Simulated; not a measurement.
A first try at a table of relaxed lattice constants and trends of a series on the rocksalt structure: LiH, NaH, CsH, using the program through its Python package.

The cells in order, each with its output:

```python
import warnings

import dft as az
import numpy as np
import pandas as pd
```

```python
def rocksalt(a_site, b_site, a):
    return az.Crystal.rocksalt(a_site, b_site, a=a)
```

```python
def run_phase(name, crystal):
    calc = crystal
    calc = calc.functional('PBEsol')
    calc = calc.basis(470)
    calc = calc.kpoints(spacing=0.3)
    calc = calc.occupations('fermi_dirac', width=0.02)
    calc = calc.stress()
    calc = calc.band_table()
    calc = calc.relax(force_tolerance=0.02, max_steps=30, cell=True)
    return calc.run(threads=1, backend='cpu')


def volume_per_atom(outcome):
    return abs(np.linalg.det(outcome.lattice.cell_ang)) / len(outcome.lattice.sites)


def gap_ev(outcome):
    # nan where the run reports no band edges: a metal, overlapping bands, or a gap that is small against the smearing
    edges = outcome.report.get('band_edges_ev')
    return edges[1] - edges[0] if edges else float('nan')

# rough a for each member; the cell is relaxed
warnings.simplefilter('ignore', az.DeckWarning)
```

```python
phases = {}
phases['LiH'] = rocksalt('Li', 'H', 4.07)
phases['NaH'] = rocksalt('Na', 'H', 5.05)
phases['CsH'] = rocksalt('Cs', 'H', 7.05)
```

```python
done = {}
for name, crystal in phases.items():
    try:
        done[name] = run_phase(name, crystal)
    except az.NonConvergedError as error:
        print(name, 'did not converge:', str(error)[:120])
```

    Traceback (most recent call last):
      File "<cell 5>", line 4, in <module>
        done[name] = run_phase(name, crystal)
                     ~~~~~~~~~^^^^^^^^^^^^^^^
      File "<cell 3>", line 3, in run_phase
        calc = calc.functional('PBEsol')
               ^^^^^^^^^^^^^^^
    AttributeError: 'Crystal' object has no attribute 'functional'

Why does it end like this?

The fault: settings are called on the crystal, without .calculation(). Mended:

```diff
--- before
+++ after
@@
 def run_phase(name, crystal):
-    calc = crystal
+    calc = crystal.calculation()
     calc = calc.functional('PBEsol')
```

The cells in order, each with its output:

(earlier cells as before)

**Cell 3**
```python
def run_phase(name, crystal):
    calc = crystal.calculation()
    calc = calc.functional('PBEsol')
    calc = calc.basis(470)
    calc = calc.kpoints(spacing=0.3)
    calc = calc.occupations('fermi_dirac', width=0.02)
    calc = calc.stress()
    calc = calc.band_table()
    calc = calc.relax(force_tolerance=0.02, max_steps=30, cell=True)
    return calc.run(threads=1, backend='cpu')


def volume_per_atom(outcome):
    return abs(np.linalg.det(outcome.lattice.cell_ang)) / len(outcome.lattice.sites)


def gap_ev(outcome):
    # nan where the run reports no band edges: a metal, overlapping bands, or a gap that is small against the smearing
    edges = outcome.report.get('band_edges_ev')
    return edges[1] - edges[0] if edges else float('nan')

# rough a for each member; the cell is relaxed
warnings.simplefilter('ignore', az.DeckWarning)
```

**Cell 4**
```python
phases = {}
phases['LiH'] = rocksalt('Li', 'H', 4.07)
phases['NaH'] = rocksalt('Na', 'H', 5.05)
phases['CsH'] = rocksalt('Cs', 'H', 7.05)
```

**Cell 5**
```python
done = {}
for name, crystal in phases.items():
    try:
        done[name] = run_phase(name, crystal)
    except az.NonConvergedError as error:
        print(name, 'did not converge:', str(error)[:120])
```

**Cell 6**
```python
rows = [(name, (4 * len(o.lattice.sites) * volume_per_atom(o)) ** (1 / 3), volume_per_atom(o), gap_ev(o)) for name, o in done.items()]
print(pd.DataFrame(rows, columns=['compound', 'a (A)', 'V (A^3/atom)', 'gap on mesh (eV)']).round(4).to_string(index=False))
```
Output:
```text
compound  a (A)  V (A^3/atom)  gap on mesh (eV)
     LiH 3.9799        7.8799            3.0331
     NaH 4.7938       13.7709            3.6045
     CsH 6.2576       30.6292            2.0679
```

Along an axis with an odd division the mesh misses the point at one half; a gap read on a finite mesh is an upper bound on this functional's gap. Semilocal gaps usually lie well under measured ones. Levels are Kohn-Sham eigenvalues on this mesh, without spin-orbit coupling. The cells are built on a prototype by substitution; a member may or may not take this structure in nature. The whole script took 13 s on 1 thread of Arm Neoverse V2, on a shared host, peak memory 0.47 GiB.
